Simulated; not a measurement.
Level of theory: DFT PBE, scalar-relativistic, plane waves, PAW. Settings: cutoff 420 eV, Γ-centred meshes spaced at most about 0.3 Å⁻¹, and about 0.25 Å⁻¹ or finer for metals (2π included), Gaussian smearing. No spin polarisation.

All energies are static (0 K, no zero-point motion).

Two relaxed structures of LiSb2:

A.

```
CELL_PARAMETERS angstrom
5.46019 0.00000 0.00000
-2.73010 4.72867 0.00000
0.00000 0.00000 3.08802
ATOMIC_POSITIONS crystal
Li 0.00000 0.00000 0.50000
Sb 0.33333 0.66667 0.50000
Sb 0.66667 0.33333 0.50000
```

B.

```
CELL_PARAMETERS angstrom
-3.52976 3.52976 2.79620
3.52976 -3.52976 2.79620
3.52976 3.52976 -2.79620
ATOMIC_POSITIONS crystal
Li 0.25000 0.25000 0.00000
Li 0.75000 0.75000 0.00000
Sb 0.64748 0.14748 0.79496
Sb 0.14748 0.35252 0.50000
Sb 0.35252 0.85252 0.20504
Sb 0.85252 0.64748 0.50000
```

Task: Which would you expect to be lower, and how large is the difference?

Result: B is lower, by 59 meV/atom. A has space group P6/mmm (No. 191), 26.6 Å³/atom and no gap on its mesh; B has space group I4/mcm (No. 140), 23.2 Å³/atom and no gap. Counting Sb atoms around Li (those within 1.25 times the shortest such distance or 1.15 times the sum of covalent radii; the shortest distance is added where it is long for a bond), A has Li 6 from 3.2 Å and B has Li 8. B holds Sb–Sb pairs (shortest 2.94 Å); in A the shortest Sb–Sb distance is 3.09 Å, near bonding range too. The denser one is the lower, and pressure would at first widen the difference. In A, around Li lie 2 Li at 3.09 Å and 6 Sb at 3.15 Å; around Sb lie 5 Sb at 3.09–3.15 Å and 3 Li at 3.15 Å. In B, Li is surrounded by 2 Li at 2.80 Å and 8 Sb at 3.04 Å; Sb has 1 Sb at 2.94 Å, 4 Li at 3.04 Å, 6 Sb at 3.47–3.49 Å and 4 Sb at 3.82 Å. Both come from invented guesses.

Spin–orbit coupling, which can matter for Sb, is left out. Cells relaxed within their symmetry can be saddle points.
